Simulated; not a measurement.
Put TaSi2Ge3 in P6/mmm (No. 191): Ta on 1b; Si on 2c; Ge on 2d and 1a.

All numbers below come from DFT PBE, scalar-relativistic, plane waves, PAW. Cutoff 420 eV, Γ-centred mesh, Gaussian smearing, no spin polarisation.

Formation energies are uncorrected and refer to the elements' standard structures at the same level.

Question: Predict the relaxed structure.

Answer:

Space group P6/mmm (No. 191). a = 4.795 Å, b = 4.795 Å, c = 5.350 Å, α = 90.00°, β = 90.00°, γ = 120.00°
| atom | site | symmetry | x | y | z |
| --- | --- | --- | --- | --- | --- |
| Ta | 1b | 6/mmm | 0.0000 | 0.0000 | 0.5000 |
| Si | 2c | -6m2 | 0.3333 | 0.6667 | 0.0000 |
| Ge | 2d | -6m2 | 0.3333 | 0.6667 | 0.5000 |
| Ge | 1a | 6/mmm | 0.0000 | 0.0000 | 0.0000 |

Ta has 8 Ge at 2.68–2.77 Å; around Si lie 5 Ge at 2.68–2.77 Å and 3 Si at 2.77 Å; Ge on a site of symmetry -6m2 is surrounded by 2 Si at 2.68 Å, 3 Ge at 2.77 Å and 3 Ta at 2.77 Å; around Ge on a site of symmetry 6/mmm lie 2 Ta at 2.68 Å and 6 Si at 2.77 Å. Another local minimum with the same sites may exist.

Question: And its energy and gap?

Answer: The energy over the elements is +0.43 eV/atom and the gap on the 12×12×8 mesh of the 6-atom cell is 0 eV (a metal). A positive value: parting into the elements would lower its energy.

The last run used Gaussian smearing of 0.10 eV. Spin–orbit coupling, which can matter for Ta, is left out. The cell is a metal run without spin; a magnetic state may lie lower. Symmetry constrained the relaxation, so the result can be a saddle point. Another cell of TaSi2Ge3 relaxed alike, in P-3m1, lies 147 meV/atom lower, so this cell isn't the stable form at this level.

Wall time of the runs with 6 atoms in the input, where recorded: PBE single point, 5.1 s; PBE cell relaxation (3 runs), 32 s to 1.7 min each. They ran on one thread of Arm Neoverse V2. Launch command: `dft run input.yaml --threads 1 --pin off --max-ram 2560MiB --backend cpu --events-out ev --progress --plain --runs-dir out`. This isn't a like-for-like benchmark. The hosts were shared with other jobs. The program was a development build.
